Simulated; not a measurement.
Computed with an electronic-structure code, DFT PBE, scalar-relativistic, plane waves, PAW. Settings: cutoff 420 eV, Γ-centred meshes spaced at most about 0.3 Å⁻¹, and about 0.25 Å⁻¹ or finer for metals (2π included), Gaussian smearing. No spin polarisation.

Each guess is relaxed in cell and atoms at zero pressure, on a coarse mesh first where it starts far from rest and then on a converged one. The steps can't lower the symmetry of the start, but it can rise. Energies are static (0 K, no zero-point motion).

Two unrelaxed guesses for Ta2Ru3:

A.

```
CELL_PARAMETERS angstrom
2.78148 0.00000 0.00000
-1.39074 2.40884 0.00000
0.00000 0.00000 21.97840
ATOMIC_POSITIONS crystal
Ta 0.33333 0.66667 0.05000
Ta 0.33333 0.66667 0.45000
Ta 0.66667 0.33333 0.55000
Ta 0.66667 0.33333 0.95000
Ru 0.33333 0.66667 0.25000
Ru 0.33333 0.66667 0.65000
Ru 0.33333 0.66667 0.85000
Ru 0.66667 0.33333 0.15000
Ru 0.66667 0.33333 0.35000
Ru 0.66667 0.33333 0.75000
```

B.

```
CELL_PARAMETERS angstrom
2.76493 0.00000 0.00000
-1.38247 2.39450 0.00000
0.00000 0.00000 22.24236
ATOMIC_POSITIONS crystal
Ta 0.33333 0.66667 0.35000
Ta 0.33333 0.66667 0.55000
Ta 0.66667 0.33333 0.45000
Ta 0.66667 0.33333 0.65000
Ru 0.33333 0.66667 0.95000
Ru 0.33333 0.66667 0.15000
Ru 0.33333 0.66667 0.75000
Ru 0.66667 0.33333 0.05000
Ru 0.66667 0.33333 0.25000
Ru 0.66667 0.33333 0.85000
```

Question: Do they relax into the same structure? If not, which is lower?

Answer: No. A ends lower, by 30 meV/atom. A: P6_3/mmc at 14.7 Å³/atom → P6_3/mmc at 15.7 Å³/atom; B: P-3m1 at 14.7 Å³/atom → P-3m1 at 15.7 Å³/atom. Counting all near atoms (those within 1.25 times the shortest distance at each site; a plus sign parts nearer from farther groups; a slash parts the counts of unlike sites), the end of A has Ta 12, Ru 12 and the end of B has Ta 12/6+6, Ru 12. End of A. Conventional cell: a = 2.798 Å, c = 23.100 Å. Ta has 6 Ta at 2.80 Å, 3 Ru at 2.87 Å and 3 Ta at 3.08 Å; around Ru on a site of symmetry -6m2 lie 12 Ru at 2.64–2.80 Å; Ru on a site of symmetry 3m is surrounded by 9 Ru at 2.64–2.80 Å and 3 Ta at 2.87 Å. End of B. Conventional cell: a = 2.798 Å, c = 23.115 Å. Around Ta on its first site lie 6 Ta at 2.80 Å, 3 Ru at 2.85 Å and 3 Ta at 3.09 Å; Ta on its second site has 6 Ta at 2.80 Å and 6 Ta at 3.09 Å; Ru on its first site is surrounded by 12 Ru at 2.65–2.80 Å; 2 more sites not described.

Ends held by symmetry can be saddle points. Neither end is the lowest form computed: that has Ta and Ru ordered on hcp sites, space group P-6m2 (No. 187) and lies 55 meV/atom below the better end. Even the lowest of the cells shown lies +0.10 eV/atom against the elements. These runs have no spin–orbit coupling, which can matter for Ta. Some types were kept out of the candidates beforehand, so the set may lack a known form.
